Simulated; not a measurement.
Run this with the Python package of the program (0.2.0) and show what comes out.

The script, `gasb3.py`:
```python
"""Relaxed energies of GaSb3 in several structure types."""

import csv
import warnings

import dft
import numpy as np
import spglib

XC = "r2scan"
CUTOFF = 550
KSPACING = 0.3
OCCUPATIONS = "cold"
WIDTH_EV = 0.01


def fe3al(a_site, b_site, a):
    return (
        dft.Lattice.fcc(a)
        .space_group(225)
        .atom(a_site, (0, 0, 0))
        .atom(b_site, (0.5, 0.5, 0.5))
        .atom(b_site, (0.25, 0.25, 0.25))
        .primitive()
    )


def cu3au(A, B, a):
    return (
        dft.Lattice.cubic(a)
        .space_group(221)
        .atom(A, (0, 0, 0))
        .atom(B, (0, 0.5, 0.5))
    )


def reo3(first, second, a):
    return (
        dft.Lattice.cubic(a)
        .space_group(221)
        .atom(first, (0, 0, 0))
        .atom(second, (0.5, 0, 0))
    )


def compute(name, crystal):
    calc = crystal.calculation()
    calc = calc.functional(XC)
    calc = calc.basis(CUTOFF)
    calc = calc.kpoints(spacing=KSPACING).occupations(OCCUPATIONS, width=WIDTH_EV)
    calc = calc.stress()
    calc = calc.band_table()
    calc = calc.relax(force_tolerance=0.01, max_steps=60, cell=True)
    return calc.run(threads=1)

def relaxed_twice(name, crystal):
    # the second pass draws mesh and plane waves anew for the relaxed cell
    first = compute(name, crystal)
    again = dft.Crystal(lattice=dft.Lattice.of(first.lattice.cell_ang))
    for site in first.report["lattice"]["sites"]:
        again = again.atom(site["symbol"], site["position_frac"])
    return compute(name, again)


def gap_ev(outcome):
    # nan where the run reports no band edges: a metal, overlapping bands, or a gap that is small against the smearing
    edges = outcome.report.get("band_edges_ev")
    return edges[1] - edges[0] if edges else float("nan")


def space_group(outcome):
    sites = outcome.report["lattice"]["sites"]
    kinds = sorted({site["symbol"] for site in sites})
    cell = (outcome.lattice.cell_ang, [site["position_frac"] for site in sites], [kinds.index(site["symbol"]) for site in sites])
    return spglib.get_spacegroup(cell, symprec=0.01)


def volume_per_atom(outcome):
    return abs(np.linalg.det(outcome.lattice.cell_ang)) / len(outcome.lattice.sites)

# starting lattice constants are rough guesses; the relaxation finds the rest
warnings.simplefilter("ignore", dft.DeckWarning)

phases = {}
phases["Fe3Al"] = fe3al("Ga", "Sb", 7.46)
phases["Cu3Au"] = cu3au("Ga", "Sb", 4.7)
phases["ReO3"] = reo3("Ga", "Sb", 5.13)

done = {}
for name, crystal in phases.items():
    try:
        done[name] = relaxed_twice(name, crystal)
    except dft.NonConvergedError as error:
        print(name, "did not converge:", str(error)[:120])

energy = {name: o.report["energy_sigma0_ev"] / len(o.lattice.sites) for name, o in done.items()}
lowest = min(energy.values())
rows = [(name, len(o.lattice.sites), 1000 * (energy[name] - lowest), gap_ev(o), space_group(o), volume_per_atom(o)) for name, o in done.items()]
rows.sort(key=lambda row: row[2])
with open("prototypes.csv", "w", newline="") as handle:
    writer = csv.writer(handle)
    writer.writerow(["phase", "atoms", "dE (meV/atom)", "gap (eV)", "space group", "V (A^3/atom)"])
    writer.writerows([round(v, 4) if isinstance(v, float) else v for v in row] for row in rows)
print(open("prototypes.csv").read())
print("order:", " < ".join(row[0] for row in rows))
```

```console
$ python gasb3.py
phase,atoms,dE (meV/atom),gap (eV),space group,V (A^3/atom)
Fe3Al,4,0.0,nan,Fm-3m (225),25.0736
Cu3Au,4,52.8148,nan,Pm-3m (221),26.1592
ReO3,4,513.6869,nan,Pm-3m (221),38.5038

order: Fe3Al < Cu3Au < ReO3
```

What to keep in mind:
- For the metals among these phases the mesh is modest: differences between phases can be off by up to 40 meV an atom.
- Gaps and levels are Kohn-Sham values on a finite set of k-points, without spin-orbit coupling.
- The cells are built on prototypes, so most aren't the phase found in nature. Rows bear the name of their start, and a relaxation keeps or raises the symmetry. Differences under about 40 meV an atom lie within the error of mesh and functional.
- It ran for 3.2 min on 1 thread of Arm Neoverse V2, on a shared host, peak memory 0.94 GiB.
